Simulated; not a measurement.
A series in temperature on LiCl

Harmonic vibrational free energy, entropy and heat capacity at constant volume, per atom, from the force constants of a q mesh, imaginary modes left out; plane waves with PAW datasets, Gamma-centred k mesh. The results are calculated, by an electronic-structure code.

Structure of every row (space group P3m1, No. 156):
```
CELL_PARAMETERS angstrom
3.90990 0.00000 0.00000
-1.95490 3.38610 0.00000
0.00000 0.00000 15.85050
ATOMIC_POSITIONS crystal
Li 0.33333 0.66667 0.12486
Li 0.33333 0.66667 0.52454
Li 0.66667 0.33333 0.72383
Li 0.00000 0.00000 0.92439
Li 0.66667 0.33333 0.32533
Cl 0.33333 0.66667 0.67509
Cl 0.00000 0.00000 0.07538
Cl 0.66667 0.33333 0.87490
Cl 0.33333 0.66667 0.27586
Cl 0.66667 0.33333 0.47582
```

Settings of every row: functional PBE; dispersion none; spin none; wave cutoff 420 eV; k mesh 6x6x2; occupations fixed; smearing width 0 eV; pressure 0 GPa; phonon method linear response; q mesh 2x2x1.

Limits: coarse q mesh; phonon interpolation lacks quadrupole term; the cell comes from a prototype or a list of computed structures and needn't be the stable phase.

| row | temperature (K) | phonon entropy (kB/atom) | phonon heat capacity (kB/atom) | phonon free energy (meV/atom) |
| --- | --- | --- | --- | --- |
| 1 | 200 | 2.477 | 2.375 | 21.6 |
| 2 | 300 | 3.509 | 2.684 | -4.4 |
| 3 | 400 | 4.301 | 2.813 | -38.1 |
| 4 | 500 | 4.936 | 2.878 | -78 |
| 5 | 600 | 5.465 | 2.914 | -122.9 |
| 6 | 700 | 5.916 | 2.936 | -172 |
| 7 | 800 | 6.309 | 2.951 | -224.7 |
| 8 | 900 | ? | ? | ? |
| 9 | 1000 | 6.969 | 2.968 | -339.3 |

Question: what phonon entropy and phonon heat capacity should row 8 give?

Worked fit of phonon entropy. Entropy rises as the heat capacity times the change of ln T, so take t = ln(T / 300 K). The shown rows have t = -0.4055, 0, 0.2877, 0.5108, 0.6931, 0.8473, 0.9808, 1.204. Least squares give phonon entropy = 3.525 + 2.67331 × t + 0.1634 × t² kB/atom; a straight line predicts inner rows, each left out in turn, worse (root mean square 0.037 against 0.012 kB/atom). The rows lie off it by 0.009, -0.016, -0.007, 0.003, 0.009, 0.009, 0.005, -0.012 (root mean square 0.0095 kB/atom), a smooth pattern that one more power would take up: the form is only approximate. The slope at t = 0, 2.67 kB/atom, estimates the heat capacity at 300 K. The withheld row has t = 1.0986, so the fit gives 3.525 + 2.67331 × (1.0986) + 0.1634 × (1.0986)² = 6.659 kB/atom.

The calculation gave 6.657 kB/atom. The fit lies 0.002 kB/atom (0.045 % of the column's range) above it; its largest miss of a shown row is 0.016 kB/atom.

Worked fit of phonon heat capacity. At high temperature a harmonic heat capacity falls short of its limit by a term in 1/T², so take t = (100 K / T)². The shown rows have t = 0.25, 0.11111, 0.0625, 0.04, 0.02778, 0.02041, 0.01562, 0.01. Least squares give phonon heat capacity = 2.9986 − 3.1119 × t + 2.471 × t² kB/atom; a straight line predicts inner rows, each left out in turn, worse (root mean square 0.014 against 0.00088 kB/atom). The rows lie off it by 0.000, 0.001, -0.001, 0.000, 0.000, 0.000, 0.000, 0.000. The constant, 2.9986 kB/atom, is to be held against the harmonic limit of 3 k_B an atom. The withheld row has t = 0.01235, so the fit gives 2.9986 − 3.1119 × (0.01235) + 2.471 × (0.01235)² = 2.961 kB/atom.

The calculation gave 2.961 kB/atom. The fit meets it to the printed digit.

The other values of row 8: phonon free energy -280.6 meV/atom.

Cost: the PBE phonon run behind this took 21 min of wall time on one thread of Arm Neoverse V1, with a peak memory of 1.1 GiB. Launch command: `dft run input.yaml --threads 1 --pin off --max-ram 2560MiB --backend cpu --events-out ev --progress --plain --runs-dir out`. The host was shared, so the time is rough. The program was a development build.
